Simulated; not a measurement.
This Pd3PtSe8 structure is the end of a relaxation. The cell was found from a structure generator's guess, not taken from experiment.

Method: DFT PBE, scalar-relativistic, plane waves, PAW. Cutoff 420 eV, Γ-centred mesh, Gaussian smearing, no spin polarisation.

```
Pd Pt Se
1.0
     7.60125    0.00000    0.00000
    -3.80062    6.58287    0.00000
     0.00000    0.00000    5.00836
Pd Pt Se
3 1 8
Direct
  0.50000 0.00000 0.00000
  0.50000 0.50000 0.00000
  0.00000 0.50000 0.00000
  0.00000 0.00000 0.00000
  0.83506 0.16494 0.74037
  0.83506 0.67012 0.74037
  0.32988 0.16494 0.74037
  0.33333 0.66667 0.74867
  0.66667 0.33333 0.25133
  0.67012 0.83506 0.25963
  0.16494 0.32988 0.25963
  0.16494 0.83506 0.25963
```

The zero of energy is the elements' standard structures at the same level; no fitted shifts are applied.

Q: What space group does it have?

A: P-3m1 (No. 164). Conventional cell: a = 7.601 Å, c = 5.008 Å. Pd is surrounded by 6 Se at 2.53–2.56 Å; Pt has 6 Se at 2.53 Å; around Se on a site of symmetry m lie 1 Pt at 2.53 Å and 2 Pd at 2.56 Å; around Se on a site of symmetry 3m lie 3 Pd at 2.53 Å.

Q: How far does it lie from the elements in energy?

A: −0.30 eV/atom. A negative formation energy is needed for stability but isn't enough: competing phases decide.

Q: Is it a metal?

A: Yes, bands cross the Fermi level on the 6×6×8 mesh.

The last run used a 6×6×8 mesh (in the run's order of axes) for its 12-atom cell and Gaussian smearing of 0.10 eV. No dispersion correction is applied, so the spacing and binding between layers, chains or molecules are poorly described. These runs have no spin–orbit coupling, which can matter for Pt. The reference form of Se is held partly by dispersion forces, which this level lacks. A structure relaxed within its symmetry needn't be a true minimum.

Wall times with 12 atoms in the input, where recorded: PBE single point, 31 s; PBE cell relaxation (2 runs), 6.6 to 27 min each. They ran on one thread of AMD EPYC (Zen 3). Launch command: `dft run input.yaml --threads 1 --pin off --max-ram 2560MiB --backend cpu --events-out ev --progress --plain --runs-dir out`. The times give a sense of scale, and aren't a controlled comparison. The hosts were shared with other jobs. The program was a development build.
